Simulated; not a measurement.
This is a single-point calculation with the program on InSe (GaSe-type monolayer); the level of theory is LC-ωPBE. The cell was relaxed beforehand with r2SCAN.

Input (YAML):
```yaml
crystal:
  lattice:
    - [4.0372197485, 0.0, 0.0]
    - [-2.0186098743, 3.4963348629, 0.0]
    - [0.0, 0.0, 33.7651760032]
  atoms:
    - { symbol: In, position: [0.3333333333, 0.6666666667, 0.3671853252] }
    - { symbol: In, position: [0.3333333333, 0.6666666667, 0.2843735471] }
    - { symbol: Se, position: [0.6666666667, 0.3333333333, 0.404573509] }
    - { symbol: Se, position: [0.6666666667, 0.3333333333, 0.2469853633] }
  periodic: [true, true, false]
kpoints:
  mp_grid: { grid: [6, 6, 1] }
hamiltonian:
  xc: lc_wpbe
scf:
  occupations: { method: fixed }
  n_extra_bands: 5
output:
  forces: true
  stress: true
  eigenvalues: true
  write_density: true
  write_potential: true
  elf: true
  volumetric_format: npy
```

Wall time 76 s on 1 × NVIDIA H100 80GB HBM3 with 2 threads of AMD EPYC 7R13 Processor (Zen 3), with other jobs on the host, load about 4.9 per core; peak host memory 4.9 GiB.

The output, standing remarks left out:
```
Functional definition: LC-wPBE
Crystal: 4 atoms, lattice volume = 476.611 Å³
Basis set: ecut = 420 eV, 9341 PW (Γ)
Bands: 34, of which v1, the nominal top of the filled ones, is band 29 counted from 1 (28 counted from 0)
Symmetry: 12 space group operations
Space group: P-6m2 (ITA 187)
k-points: 7 of 36 (time reversal used)
Exchange kernel: α = 0.0000 at short range, 1.0000 at long range (ω = 0.7559 Å⁻¹), several ranges, Wigner–Seitz truncation, v(0) = 22423.3006 eV·Å³, q-mesh 6×6×1
preconditioner: auto → none  [insulator: Δε(μ)=6.169 eV  ℏωp=10.5 eV]
hybrid outer 1: dexx = +2.996e-1 eV, tail = 1.73e-3 eV
hybrid outer 2: dexx = +7.704e-5 eV, tail = 4.77e-6 eV, Δε = 1.58e-2 eV, ΔF = 4.90e-2 eV/Å
hybrid outer 3: dexx = +2.034e-7 eV, tail = 2.32e-8 eV, Δε = 5.04e-4 eV, ΔF = 9.74e-4 eV/Å
hybrid outer 4: dexx = +8.793e-10 eV, tail = 4.51e-10 eV, Δε = 5.74e-5 eV, ΔF = 6.85e-5 eV/Å
WARN: The output density's exchange-correlation potential varies sharply where the density is thin. Do not read a vacuum level from v_tot or v_xc, or from such a field of the output density. […]
Free energy (F): -22134.051335 eV
Fermi energy:    -8.996723 eV
--- Forces (eV/Å), atoms counted from 1 ---
  atom   1  In      0.00000      0.00000      0.23229
  atom   2  In      0.00000      0.00000    -0.23229
  atom   3  Se      0.00000      0.00000    -0.53881
  atom   4  Se      0.00000      0.00000      0.53881
--- 2D stress c σ (N/m, compression-positive) ---
       -2.777416       0.000000       0.000000
        0.000000      -2.777416       0.000000
        0.000000       0.000000       0.000000
  P = ½ c Tr σ = -2.7774 N/m
--- Band table (eV; the first three rows and the last of 7) ---
  k-point 0: bands = […, -12.8485, -9.7157, -9.7157, -9.6066, -9.6066, -9.0331, -2.1767, -0.9054, 0.3509, 0.3575, …]
  k-point 1: bands = […, -12.9624, -11.1998, -10.9251, -10.1128, -9.9668, -8.9967, -1.0631, -0.1981, 0.6675, 0.6885, …]
  k-point 2: bands = […, -14.3313, -12.6028, -11.3853, -10.7955, -10.5904, -9.4388, -1.4658, -0.8647, 1.0116, 1.3143, …]
  k-point 6: bands = […, -14.9424, -13.1191, -12.7327, -11.4881, -10.8771, -10.3277, -1.5041, -0.1567, 0.4561, 1.7226, …]
```

The rows of the band table are 0: (0, 0, 0) = Γ, 1: (0, 1/6, 0), 2: (0, 1/3, 0), 6: (1/3, 1/3, 0) = K.

Planar averages along the third cell vector, from rho_z.tsv and v_z.tsv (valence density with its augmentation; electrostatic potential energy of an electron):
```
z (Å)  ρ (e/Å³)  v_es (eV)
 4.08    0.0000       0.00
 5.21    0.0001       0.00
 6.19    0.0030      -0.06
 7.03    0.0392      -0.76
 7.88    0.4277      -6.30
 8.72    0.6769     -10.18
 9.71    0.8311     -12.44
10.55    0.1126      -4.67
11.40    0.1043      -4.26
12.24    0.7879     -12.26
13.22    0.5934     -10.62
14.07    0.5221      -6.54
14.91    0.0456      -0.89
15.76    0.0035      -0.07
16.74    0.0002       0.00
17.59    0.0000       0.00
```

LC-ωPBE gives an indirect gap of 6.82 eV, from Γ–M (0.33 of the way from Γ) to Γ; the least direct gap is 6.86 eV at Γ. With the atoms held, the mean in-plane stress is -2.8 N/m (compression positive). (The program warns that its thresholds are loose for a hybrid's stress.) The largest force is 0.54 eV/Å.

The calculation is spin-unpolarised, and the structure need not be a phase that has been made.

No spin-orbit coupling is included; it can move band edges with weight on the heavy atoms by tenths of an eV.

The meshes of the hybrids are coarse, so their gaps aren't converged to the digits shown.
